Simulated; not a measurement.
Computed with DFT PBE, scalar-relativistic, plane waves, PAW. All cells share a 420 eV cutoff and Γ-centred k meshes spaced about 0.3 Å⁻¹ or finer (0.25 for metals, 2π included). Collinear spin where magnetic atoms keep a moment.

These are static total energies at zero pressure.

Two forms of HfVSe₄ were relaxed alike.

A. (ferromagnetic moments up to 1.1 μB) Space group P3m1 (No. 156), trigonal, a = 3.562 Å, c = 14.253 Å. Around Hf lie 6 Se at 2.65 Å; V is surrounded by 6 Se at 2.57 Å; Se on its first site has 3 V at 2.57 Å; Se on its second site is surrounded by 3 V at 2.57 Å; around Se on its third site lie 3 Hf at 2.65 Å; 1 more site not described.

B. (ferromagnetic moments up to 1.2 μB) Space group P-3m1 (No. 164), trigonal, a = 3.614 Å, c = 13.482 Å. Around Hf lie 6 Se at 2.66 Å; V has 6 Se at 2.55 Å; Se on its first site is surrounded by 3 V at 2.55 Å; Se on its second site has 3 Hf at 2.66 Å.

Problem. Which is lower in energy, and by how much?

Solution. B is lower, by 16 meV/atom. A has space group P3m1 (No. 156), 26.1 Å³/atom and no gap on its mesh; B has Hf and V ordered on cadmium iodide sites, space group P-3m1 (No. 164), 25.4 Å³/atom and no gap. Both come from trial cells of a structure search.

The k mesh leaves some 4 meV/atom of noise in the energy of each metallic cell. No dispersion correction is applied, so the spacing and binding between layers, chains or molecules are poorly described (P3m1, P-3m1), and this can change margins and order among such cells. Spin–orbit coupling, which can matter for Hf, is left out. No Hubbard U is applied to the 3d shell of V. The magnetic state reached may not be the lowest. Cells relaxed within their symmetry can be saddle points. Some candidate types were left out of the draw beforehand, so a known form may be missing.

Time and hardware: of two of the runs behind this (PBE cell relaxation; inputs of 6 atoms), the shorter took 2.2 min of wall time and the longer 17 min, on 1 to 4 threads of Arm Neoverse V1. Launch command of the longer: `dft run input.yaml --threads 1 --pin off --max-ram 2560MiB --backend cpu --events-out ev --progress --plain --runs-dir out`. The hosts were shared with other jobs. The program was a development build.
